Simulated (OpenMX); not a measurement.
The system is VAs.

```
V As
1.0
     3.06811    0.00000    0.00000
     0.00000    3.06811    0.00000
     0.00000    0.00000    3.06811
V As
1 1
Cartesian
  0.0000 0.0000 0.0000
  1.5341 1.5341 1.5341
```

The cell was built by a generator and needn't be a form met in nature.

Base run:

```yaml
Program: OpenMX 3.8.5
Functional: PBE
Dispersion: D3(BJ)
Potentials_or_basis: OpenMX 2013 PBE set, V6.0-s3p2d2, As7.0-s3p2d2, grid cutoff 500 Ry
k_mesh: 7 × 7 × 7
Occupations: fermi-dirac, width 0.05 eV
Spin: collinear spin, ferromagnetic start
Starting_moments: "[2.0, 0.0] μB"
```

Its results: band gap on the k mesh none (metal or under the smearing width); pressure -4.1 GPa; net moment 0.00 μB per cell.

Question: The run is repeated on the same cell with these changes: dispersion from D3(BJ) to D4. What comes out?

Answer: Band gap on the k mesh none (metal or under the smearing width); pressure -1.8 GPa; net moment 0.00 μB per cell.

Caveats: the basis of atomic orbitals isn't converged, which shifts pressures, moduli and gaps; pairwise dispersion overbinds metals, which lowers pressure and volume.

Not every run made on this cell is shown here.

Wall times with 2 atoms in the input: PBE+D3(BJ) single point, 14 min; PBE+D4 single point, 14 min. They ran on one thread of Intel Xeon at 2.5 GHz (Skylake/Cascade Lake). The times give a sense of scale, and aren't a controlled comparison. The hosts were shared with other jobs.
